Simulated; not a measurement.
**PW: a short molecular-dynamics run**

Aim: set PW (a distorted structure, 16 atoms, not relaxed) in motion for 60 steps of 1 fs under a Langevin thermostat at 300 K, and see how temperature, energy and positions respond.

Method: DFT PBE, plane waves, PAW, scalar-relativistic, no spin polarisation.

**1. The starting structure**

The cell holds 16 atoms (P8W8): a = 6.603 Å, b = 6.729 Å, c = 6.540 Å, α = 59.61°, β = 88.98°, γ = 92.05°.

As a file:

```
W P
1.0
     6.60104   -0.16680    0.05815
    -0.12306    5.84136    3.33714
     0.06055    0.07659    6.53905
W P
8 8
Direct
  0.15532 0.98851 0.11520
  0.18079 0.00780 0.61663
  0.84257 0.00065 0.37988
  0.83586 0.00519 0.87642
  0.68829 0.49258 0.15110
  0.66121 0.50586 0.60630
  0.34356 0.50070 0.36682
  0.31704 0.46580 0.87695
  0.58726 0.20309 0.00825
  0.62543 0.19861 0.53371
  0.37983 0.80385 0.47839
  0.35508 0.78647 0.00432
  0.12572 0.29558 0.22396
  0.12952 0.30284 0.71133
  0.87780 0.71043 0.26846
  0.90156 0.67867 0.77741
```

**2. Dynamics**

File input.yaml:

```yaml
crystal:
  lattice:
    - [6.601036, -0.166803, 0.058146]
    - [-0.123064, 5.841359, 3.337142]
    - [0.060548, 0.076592, 6.539054]
  atoms:
    - { symbol: W, position: [0.155321, 0.98851, 0.115198] }
    - { symbol: W, position: [0.180787, 0.007798, 0.616628] }
    - { symbol: W, position: [0.842572, 0.000648, 0.379879] }
    - { symbol: W, position: [0.83586, 0.00519, 0.876421] }
    - { symbol: W, position: [0.688293, 0.492584, 0.151097] }
    - { symbol: W, position: [0.661205, 0.505864, 0.606295] }
    - { symbol: W, position: [0.343556, 0.500705, 0.366823] }
    - { symbol: W, position: [0.31704, 0.465802, 0.876951] }
    - { symbol: P, position: [0.587261, 0.203087, 0.00825] }
    - { symbol: P, position: [0.62543, 0.198613, 0.533707] }
    - { symbol: P, position: [0.379825, 0.803851, 0.478389] }
    - { symbol: P, position: [0.355083, 0.786474, 0.004316] }
    - { symbol: P, position: [0.125716, 0.295582, 0.223963] }
    - { symbol: P, position: [0.129524, 0.302837, 0.711329] }
    - { symbol: P, position: [0.877803, 0.710427, 0.268462] }
    - { symbol: P, position: [0.901556, 0.678673, 0.777406] }
kpoints:
  mp_grid: { grid: [2, 3, 3] }
magnetization:
  spin_polarized: false
scf:
  occupations: { method: fermi_dirac, width: 0.05 }
hamiltonian:
  pseudopotentials: { kind: paw }
  xc: pbe
basis:
  ecutwfc: 420
md:
  timestep: 1.0
  n_steps: 60
  ensemble: nvt_langevin
  temperature: 300.0
  initial_velocities: maxwell_boltzmann
  seed: 900351
```

Launch:

```
$ dft run input.yaml --threads 2 --pin off --max-ram 2560MiB --backend cpu --events-out ev --progress --plain --runs-dir out
```

The program printed, shortened:

```text
Warning: md: disabling space-group detection — thermal motion breaks the input geometry's symmetry, so no spatial operation reduces the k-mesh or symmetrises the density; time reversal is kept, so that k and −k are solved as one point where they differ and the mesh holds both, and exact [...]
Warning: RAYON_NUM_THREADS=2 ignored (pool sized by the plan → 2); use --threads N
[...]
Pseudopotentials: kind: paw
Pseudopotential: W, paw, valence charge 14, recommended cutoff 420 eV (normal), W.paw
Pseudopotential: P, paw, valence charge 5, recommended cutoff 420 eV (normal), P.paw
Functional definition: PBE
[...]
Crystal: 16 atoms, lattice volume = 250.263 Å³
Basis set: ecut = 420 eV, 4883 PW (Γ), exchange–correlation on 90×90×90 points (8 copies of the dense FFT grid, shifted against one another)
Bands: 92, of which v1, the nominal top of the filled ones, is band 76 counted from 1 (75 counted from 0)
Symmetry: 1 space group operations
k-points: 10 of 18 (time reversal used)
[...]
SCF iter   1: F=—  HF=-89123.461655 eV  |F-HF|=—  |Δ(HF+E_count)|=         —  Δρ=7.74e-3  dr2=1.90e-1  ethr=1.77e-3  ⟨swp⟩=6.8  Hψ=3836  notcnv=0  defer=6
[...]
md step     0: t =     0.00 fs  T =   281.3 K  F+E_penalty+E_count = -89123.44598330 eV  E_kin = 0.581670 eV  (8 SCF iters)
[...]
md step     1: t =     1.00 fs  T =   297.7 K  F+E_penalty+E_count = -89123.49375205 eV  E_kin = 0.615631 eV  (6 SCF iters)
[...]
SCF iter   5: F=-89123.566772 eV  HF=-89123.566772 eV  |F-HF|=5.72e-9  |Δ(HF+E_count)|=   8.19e-9  Δρ=1.64e-6  dr2=1.46e-8  ethr=1.10e-10  ⟨swp⟩=2.6  Hψ=1474  notcnv=0
```

**3. More of the same log**

The log, continued, shortened:

```text
SCF iter   6: F=-89123.566772 eV  HF=-89123.566772 eV  |F-HF|=2.91e-10  |Δ(HF+E_count)|=  4.51e-10  Δρ=4.71e-7  dr2=1.15e-9  ethr=9.60e-12  ⟨swp⟩=3.0  Hψ=3021  notcnv=0
[...]
md step     2: t =     2.00 fs  T =   339.0 K  F+E_penalty+E_count = -89123.56677181 eV  E_kin = 0.701038 eV  (6 SCF iters)
[...]
md step    16: t =    16.00 fs  T =  1155.6 K  F+E_penalty+E_count = -89125.63948586 eV  E_kin = 2.389967 eV  (4 SCF iters)
[...]
md step    30: t =    30.00 fs  T =  1347.0 K  F+E_penalty+E_count = -89126.75394636 eV  E_kin = 2.785857 eV  (6 SCF iters)
[...]
md step    44: t =    44.00 fs  T =  1119.2 K  F+E_penalty+E_count = -89126.90579975 eV  E_kin = 2.314704 eV  (4 SCF iters)
[...]
md step    58: t =    58.00 fs  T =   935.2 K  F+E_penalty+E_count = -89126.97448239 eV  E_kin = 1.934246 eV  (4 SCF iters)
md step    59: t =    59.00 fs  T =   939.7 K  F+E_penalty+E_count = -89127.00297701 eV  E_kin = 1.943530 eV  (4 SCF iters)
[...]
md step    60: t =    60.00 fs  T =   929.7 K  F+E_penalty+E_count = -89127.03515932 eV  E_kin = 1.922838 eV  (6 SCF iters)
SCF converged after 6 iterations
Free energy (F): -89127.035159 eV
[...]
E sigma→0 (E₀):  -89126.988480 eV
Entropy (-TS):   -0.093359 eV (-5.835 meV/atom)
Fermi energy:    16.601025 eV
[...]
--- Forces (eV/Å), atoms counted from 1 ---
  atom   1  W      1.22108301     1.09663575     0.08754481
  atom   2  W     -0.97950304     0.18862956    -0.01795819
  atom   3  W     -0.41419018     0.15223118     0.19369280
  atom   4  W     -0.58423002     0.34431864     0.23209107
  atom   5  W      2.69541851    -1.36270250     0.12036601
  atom   6  W      1.60885841    -1.51965992    -0.18099683
  atom   7  W     -1.21030033     0.79022118    -0.46100480
  atom   8  W     -0.48977212     0.64470720    -0.44960611
[...]
--- MD trajectory: 60 steps, t = 0.0 → 60.0 fs ---
  final state: T = 929.7 K   F+E_penalty+E_count = -89127.03515932 eV   E_kin = 1.922838 eV
```

Wall time 8.6 min (2 threads of Arm Neoverse V1, shared host); peak memory 0.73 GiB.

**4. What the atoms did**

One step in 4; energies are changes from step 0; msd is the mean square displacement from the start, the centre of mass held:

```
time (fs)  T (K)  potential energy change (meV/atom)  msd P (Å²)  msd W (Å²)
      0.0    281                                 0.0       0.000       0.000
      4.0    422                               -20.3       0.000       0.000
      8.0    702                               -56.4       0.002       0.000
     12.0    968                               -98.6       0.007       0.001
     16.0   1156                              -137.1       0.016       0.001
     20.0   1328                              -167.8       0.031       0.002
     24.0   1386                              -189.9       0.051       0.003
     28.0   1408                              -202.6       0.076       0.005
     32.0   1303                              -209.9       0.104       0.006
     36.0   1202                              -213.7       0.133       0.008
     40.0   1195                              -215.5       0.161       0.010
     44.0   1119                              -216.2       0.188       0.013
     48.0   1106                              -215.9       0.211       0.016
     52.0   1026                              -215.3       0.232       0.019
     56.0    924                              -217.9       0.247       0.023
     60.0    930                              -224.3       0.255       0.028
```

time (fs), T (K) and a bar:
```
      0.0        281 
      3.0        368 ##
      5.0        449 ####
      8.0        702 ###########
     10.0        819 ##############
     13.0       1002 ###################
     16.0       1156 #######################
     18.0       1244 #########################
     21.0       1374 ############################
     23.0       1403 #############################
     26.0       1439 ##############################
     29.0       1380 ############################
     31.0       1329 ###########################
     34.0       1228 #########################
     37.0       1201 ########################
     39.0       1213 ########################
     42.0       1138 ######################
     44.0       1119 ######################
     47.0       1082 #####################
     50.0       1081 #####################
     52.0       1026 ###################
     55.0        930 #################
     57.0        941 #################
     60.0        930 #################
```

Pair distribution over the second half of the run:

```
r (Å)  g W–W  g W–P  g P–P
 0.68   0.00   0.00   0.00
 0.84   0.00   0.00   0.00
 1.00   0.00   0.00   0.00
 1.16   0.00   0.00   0.00
 1.32   0.00   0.00   0.00
 1.48   0.00   0.00   0.00
 1.64   0.00   0.00   0.00
 1.80   0.00   0.00   0.00
 1.96   0.00   0.00   0.00
 2.12   0.00   0.06   0.00
 2.28   0.00   1.29   0.00
 2.44   0.00   5.17   0.12
 2.60   0.41   5.11   0.36
 2.76   1.71   1.24   0.50
```

**5. Positions and forces**

Extended XYZ, with forces in eV/Å:

```xyz
16
Lattice="6.601 -0.167 0.058 -0.123 5.841 3.337 0.061 0.077 6.539" Properties=species:S:1:pos:R:3:forces:R:3 pbc="T T T" time_fs=10.0 T=819 dE=-1.2396
W     0.909    5.754    4.070    2.950    0.796    1.330
W     1.250    0.053    4.086    0.550   -1.243    0.488
W     5.589   -0.097    2.515   -2.499   -0.103    0.223
W     5.573   -0.042    5.768   -2.000   -0.049   -0.726
W     4.464    2.786    2.680   -0.659   -0.029   -2.497
W     4.358    2.902    5.691    0.618    0.025    1.160
W     2.221    2.884    4.102   -1.211   -1.228    1.513
W     2.092    2.745    7.309    1.019    2.637    1.031
P     3.867    1.075    0.752    0.186   -0.384    1.361
P     4.073    1.073    4.189   -1.482   -0.943   -0.159
P     2.461    4.690    5.826    1.772   -1.048   -0.683
P     2.306    4.520    2.583    2.367    0.374   -2.918
P     0.746    1.711    2.468   -1.600   -0.071    0.040
P     0.795    1.748    5.687   -2.334   -0.067   -0.430
P     5.747    4.006    4.181    1.615    0.254    0.244
P     5.930    3.889    7.447    0.708    1.077    0.024
16
Lattice="6.601 -0.167 0.058 -0.123 5.841 3.337 0.061 0.077 6.539" Properties=species:S:1:pos:R:3:forces:R:3 pbc="T T T" time_fs=20.0 T=1328 dE=-2.6855
W     0.920    5.756    4.086    3.571    0.704    0.776
W     1.275    0.040    4.096    0.460   -0.422   -0.310
W     5.578   -0.092    2.494   -2.882   -0.763    0.450
W     5.565   -0.044    5.738   -2.694   -0.993   -0.241
W     4.437    2.789    2.676   -0.200   -0.255   -2.044
W     4.373    2.914    5.689    0.564   -0.891    1.090
W     2.206    2.873    4.125   -1.489    0.029    0.332
W     2.095    2.759    7.319    0.191    1.608    0.330
P     3.881    1.057    0.772   -0.161    0.065    1.117
P     3.975    1.027    4.189   -1.188   -0.245   -0.298
P     2.549    4.680    5.793    1.030   -0.686   -0.409
P     2.435    4.519    2.415    1.743   -0.672    0.270
P     0.639    1.725    2.480   -0.380    0.428   -0.066
P     0.652    1.716    5.689   -0.349    1.291   -0.017
P     5.794    3.996    4.195    1.366    0.108   -0.432
P     5.970    3.928    7.485    0.417    0.692   -0.549
16
Lattice="6.601 -0.167 0.058 -0.123 5.841 3.337 0.061 0.077 6.539" Properties=species:S:1:pos:R:3:forces:R:3 pbc="T T T" time_fs=30.0 T=1347 dE=-3.3080
W     0.953    5.760    4.099    3.398    1.065    0.437
W     1.293    0.032    4.098    0.539    0.396   -0.521
W     5.553   -0.094    2.473   -2.846   -1.313    0.472
W     5.548   -0.046    5.707   -3.536   -1.880    0.085
W     4.413    2.799    2.662    0.566   -0.658   -1.496
W     4.388    2.925    5.689    1.005   -1.695    0.782
W     2.185    2.859    4.147   -1.594    0.506   -0.382
W     2.095    2.781    7.328   -0.377    0.559   -0.338
P     3.888    1.044    0.829   -0.477    0.387    0.413
P     3.851    0.981    4.175   -0.460    0.239   -0.223
P     2.660    4.654    5.755   -0.072    0.137   -0.152
P     2.599    4.498    2.263    0.780   -0.304    2.203
P     0.528    1.760    2.483    0.624    0.642    0.048
P     0.494    1.734    5.706    1.586    2.121    0.030
P     5.871    3.984    4.176    0.776   -0.219   -0.449
P     6.006    3.980    7.499    0.086    0.019   -0.909
16
Lattice="6.601 -0.167 0.058 -0.123 5.841 3.337 0.061 0.077 6.539" Properties=species:S:1:pos:R:3:forces:R:3 pbc="T T T" time_fs=40.0 T=1195 dE=-3.4483
W     1.000    5.765    4.109    2.901    1.392    0.278
W     1.309    0.028    4.095    0.400    0.702   -0.225
W     5.513   -0.102    2.456   -2.213   -1.285    0.521
W     5.515   -0.051    5.682   -3.114   -1.715    0.159
W     4.393    2.806    2.637    1.521   -1.198   -0.712
W     4.400    2.922    5.690    1.635   -2.122    0.375
W     2.165    2.854    4.164   -1.555    0.631   -0.640
W     2.095    2.806    7.338   -0.704    0.177   -0.733
P     3.878    1.055    0.890   -0.625    0.336   -0.373
P     3.722    0.930    4.150    0.552    0.641   -0.053
P     2.765    4.643    5.724   -1.084    0.833   -0.008
P     2.760    4.488    2.194   -0.553    0.753    2.617
P     0.449    1.802    2.485    1.041    0.391    0.152
P     0.388    1.805    5.756    2.028    1.607   -0.253
P     5.960    3.981    4.147   -0.121   -0.683   -0.236
P     6.022    4.018    7.481   -0.108   -0.461   -0.871
16
Lattice="6.601 -0.167 0.058 -0.123 5.841 3.337 0.061 0.077 6.539" Properties=species:S:1:pos:R:3:forces:R:3 pbc="T T T" time_fs=50.0 T=1081 dE=-3.4447
W     1.055    5.780    4.119    2.161    1.461    0.232
W     1.335    0.024    4.092   -0.377    0.488   -0.034
W     5.465   -0.123    2.449   -1.196   -0.662    0.433
W     5.474   -0.067    5.659   -1.823   -0.635    0.209
W     4.374    2.806    2.612    2.543   -1.612   -0.038
W     4.414    2.908    5.695    2.012   -2.054    0.057
W     2.146    2.850    4.178   -1.495    0.685   -0.626
W     2.091    2.837    7.344   -0.739    0.310   -0.779
P     3.859    1.085    0.922   -0.600   -0.094   -0.824
P     3.614    0.884    4.116    1.716    0.998    0.182
P     2.832    4.642    5.697   -1.590    1.237    0.094
P     2.885    4.506    2.201   -1.741    1.561    2.228
P     0.419    1.849    2.498    0.797   -0.261    0.131
P     0.337    1.906    5.814    1.311    0.301   -0.644
P     6.049    3.975    4.113   -0.826   -0.994    0.046
P     6.027    4.036    7.454   -0.154   -0.728   -0.667
16
Lattice="6.601 -0.167 0.058 -0.123 5.841 3.337 0.061 0.077 6.539" Properties=species:S:1:pos:R:3:forces:R:3 pbc="T T T" time_fs=60.0 T=930 dE=-3.5892
W     1.116    5.797    4.129    1.221    1.097    0.088
W     1.350    0.016    4.090   -0.980    0.189   -0.018
W     5.421   -0.153    2.445   -0.414    0.152    0.194
W     5.431   -0.091    5.642   -0.584    0.344    0.232
W     4.370    2.795    2.593    2.695   -1.363    0.120
W     4.438    2.890    5.705    1.609   -1.520   -0.181
W     2.120    2.848    4.183   -1.210    0.790   -0.461
W     2.077    2.870    7.346   -0.490    0.645   -0.450
P     3.833    1.109    0.923   -0.483   -0.553   -0.875
P     3.555    0.863    4.106    2.482    1.275    0.175
P     2.865    4.678    5.671   -1.491    0.872    0.206
P     2.952    4.570    2.256   -2.293    1.236    1.718
P     0.401    1.890    2.523    0.469   -0.749   -0.083
P     0.330    2.005    5.852    0.438   -0.893   -0.941
P     6.089    3.954    4.078   -0.742   -0.707    0.309
P     6.036    4.032    7.400   -0.226   -0.816   -0.032
```

**6. Summary of results**

| quantity | value |
| --- | --- |
| length | 60 steps of 1 fs |
| temperature, first and last step | 281 and 930 K |
| temperature, second half | mean 1109 K, from 924 to 1347 K |
| potential energy, second half | -215 meV/atom from the start |
| mean square displacement, second half | P 0.186, W 0.014 Å² |

Against a set 300 K the second half averages 1109 K, going from 1347 to 930 K over that half; the potential energy of that half lies 215 meV/atom under the start, so the atoms have moved to lower-lying arrangements, and the energy set free heats the cell. The farthest move is 0.82 Å against a mean nearest distance of 2.3 Å: a large displacement, and the run is too short to tell whether atoms leave their places. A run of 60 fs with 16 atoms shows the motion but fixes no equilibrium value. The k-mesh is coarse for this cell.
